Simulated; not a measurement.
## Migration: Li started in the widest void in zincblende ZnS, 65 atoms, charge +1

All numbers below come from DFT, PBEsol, PAW, plane waves.

Command:

```sh
dft run in.yaml --threads 8 --pin off --max-ram 118750MiB --runs-dir r --events-out ev --progress --plain --backend cuda --devices 0,
```

The input less its lattice and atoms:

```yaml
crystal:
  symmetry: { detect: false }
kpoints:
  mp_grid: { grid: [1, 1, 1], shift: [0.25, 0.25, 0.25] }
hamiltonian:
  xc: pbesol
total_charge: 1
scf:
  occupations: { method: fermi_dirac, width: 0.01 }
neb:
  images: 5
  f_tol: 0.06
  max_iterations: 90
  relax_end_points: true
```

First end, relaxed:

```xyz
65
Lattice="10.7125 0.0000 0.0000 0.0000 10.7125 0.0000 0.0000 0.0000 10.7125" Properties=species:S:1:pos:R:3 pbc="T T T"
Zn    0.0011   10.7071    0.0022
Zn    0.0008   10.7081    5.3499
Zn    0.0006    5.3521    0.0068
Zn    0.0002    5.3507    5.3467
Zn    5.3567   10.7091    0.0058
Zn    5.3571   10.7076    5.3458
Zn    5.3571    5.3510    0.0901
Zn    5.3569    5.3515    5.2644
Zn    2.6708    2.6648    0.0040
Zn    2.6463    2.6409    5.3219
Zn    2.6446    8.0647    0.0331
Zn    2.6706    8.0356    5.3457
Zn    8.0715    2.6377    0.0343
Zn    8.0424    2.6644    5.3462
Zn    8.0425    8.0373    0.0049
Zn    8.0703    8.0647    5.3205
Zn    2.6738   10.7080    2.6763
Zn    2.6709   10.7078    8.0319
Zn    2.6710    5.3498    2.6756
Zn    2.5876    5.3510    8.0329
Zn    8.0398   10.7066    2.6755
Zn    8.0429   10.7079    8.0336
Zn    8.0415    5.3515    2.6775
Zn    8.1252    5.3502    8.0328
Zn    0.0015    2.6697    2.6767
Zn    0.0005    2.6651    8.0315
Zn    0.0005    8.0327    2.6766
Zn    0.0009    8.0376    8.0326
Zn    5.3559    2.6645    2.6764
Zn    5.3577    2.5843    8.0318
Zn    5.3565    8.0382    2.6768
Zn    5.3567    8.1214    8.0305
S     1.3352    1.3302    1.3366
S     1.3351    1.3297    6.6935
S     1.3361    6.6857    1.3367
S     1.3243    6.6989    6.6793
S     6.6913    1.3297    1.3369
S     6.7046    1.3186    6.6794
S     6.7058    6.7009    1.3483
S     6.6973    6.6913    6.6854
S     4.0033    3.9971    1.3466
S     4.0101    4.0048    6.6860
S     4.0190    9.3692    1.3371
S     4.0029    9.3783    6.6779
S     9.3738    4.0142    1.3378
S     9.3835    3.9974    6.6787
S     9.3743    9.3678    1.3365
S     9.3740    9.3689    6.6950
S     4.0174    1.3295    4.0110
S     4.0038    1.3192    9.3793
S     4.0037    6.6987    3.9995
S     4.0100    6.6916    9.3729
S     9.3736    1.3296    4.0101
S     9.3738    1.3299    9.3671
S     9.3733    6.6855    4.0116
S     9.3848    6.7005    9.3810
S     1.3354    4.0125    4.0113
S     1.3236    3.9981    9.3805
S     1.3348    9.3677    4.0106
S     1.3362    9.3680    9.3667
S     6.7039    3.9975    4.0003
S     6.6974    4.0041    9.3731
S     6.6917    9.3679    4.0114
S     6.7054    9.3792    9.3816
Li    5.3581    5.3566    8.0375
```

The last end differs by the jump below and was relaxed too.

Atom 65 (Li) jumps. The converged band:

| image | path length (Å) | energy (eV) | x of the mover (Å) | y (Å) | z (Å) |
| --- | --- | --- | --- | --- | --- |
| 0 | 0.00 | 0.000 | 5.358 | 5.357 | 8.037 |
| 1 | 0.43 | 0.148 | 5.564 | 5.149 | 7.830 |
| 2 | 0.87 | 0.439 | 5.805 | 4.905 | 7.586 |
| 3 | 1.30 | 0.568 | 6.051 | 4.659 | 7.340 |
| 4 | 1.70 | 0.479 | 6.276 | 4.434 | 7.115 |
| 5 | 2.09 | 0.309 | 6.496 | 4.213 | 6.894 |
| 6 | 2.49 | 0.227 | 6.690 | 4.017 | 6.699 |

Highest image (3):

```xyz
65
Lattice="10.7125 0.0000 0.0000 0.0000 10.7125 0.0000 0.0000 0.0000 10.7125" Properties=species:S:1:pos:R:3 pbc="T T T"
Zn    0.0056   10.7031    0.0053
Zn   10.7006    0.0074    5.3531
Zn    0.0272    5.3397    0.0242
Zn    0.0102    5.3536    5.3498
Zn    5.3670   10.6823    0.0232
Zn    5.3536   10.6978    5.3494
Zn    5.3570    5.3514    0.0097
Zn    5.2770    5.4353    5.1611
Zn    2.6445    2.6866    0.0316
Zn    2.6617    2.6269    5.3081
Zn    2.6888    8.0197   10.7009
Zn    2.6445    8.0630    5.3678
Zn    8.0830    2.6250    0.0176
Zn    8.0219    2.6858    5.3670
Zn    8.0208    8.0656    0.0343
Zn    8.0830    8.0490    5.3062
Zn    2.6700   10.7023    2.6709
Zn    2.6533   10.6823    8.0198
Zn    2.6533    5.3387    2.6510
Zn    2.6681    5.3512    8.0323
Zn    8.0348    0.0076    2.6888
Zn    8.0390   10.6982    8.0346
Zn    8.0390    5.3535    2.6668
Zn    8.2319    5.4347    8.1161
Zn   10.7006    2.6720    2.6886
Zn    0.0102    2.6686    8.0348
Zn    0.0056    8.0366    2.6717
Zn    0.0272    8.0556    8.0209
Zn    5.3536    2.6683    2.6665
Zn    5.2769    2.4799    8.1164
Zn    5.3670    8.0546    2.6510
Zn    5.3570    8.0410    8.0326
S     1.3212    1.3328    1.3501
S     1.3374    1.3317    6.6889
S     1.3417    6.6991    1.3321
S     1.3374    6.6857    6.6926
S     6.6950    1.3317    1.3340
S     6.6819    1.3279    6.7010
S     6.6922    6.6865    1.3349
S     6.7148    6.6969    6.6660
S     4.0170    4.0112    1.3340
S     4.0063    3.9869    6.6681
S     4.0042    9.3625    1.3311
S     4.0170    9.3654    6.6923
S     9.3721    4.0084    1.3341
S     9.3739    4.0209    6.7020
S     9.3717    9.3834    1.3520
S     9.3720    9.3654    6.6895
S     4.0265    1.3163    3.9974
S     3.9437    1.2697    9.4389
S     3.9437    6.7577    3.9508
S     4.0307    6.6732    9.3544
S     9.3497    1.3529    4.0340
S     9.3862    1.3169    9.3563
S     9.3862    6.6752    3.9981
S     9.4359    6.7630    9.4442
S     1.3374    4.0077    4.0129
S     1.3374    4.0114    9.3669
S     1.3212    9.3815    4.0140
S     1.3417    9.3634    9.3802
S     6.6819    4.0198    4.0091
S     6.7148    3.9848    9.3781
S     6.6950    9.3654    4.0129
S     6.6922    9.3663    9.3677
Li    6.0508    4.6594    7.3405
```

Problem. What are the barriers forward and back?

Solution. 0.568 eV forward and 0.341 eV back, at the single k point (¼, ¼, ¼) without its symmetry partners and without charge corrections. The two differ because the ends are different sites or relaxed into different distortions; from the lower end the barrier is the larger one. The one k point singles out an axis, so the ends can be distorted along it and jumps that symmetry makes equal can differ. The highest image climbed; that it is a first-order saddle isn't proved.

Time: 35 s of wall time on one NVIDIA GB300 with 8 processor threads, on a host shared with other runs; peak host memory 2.8 GiB.
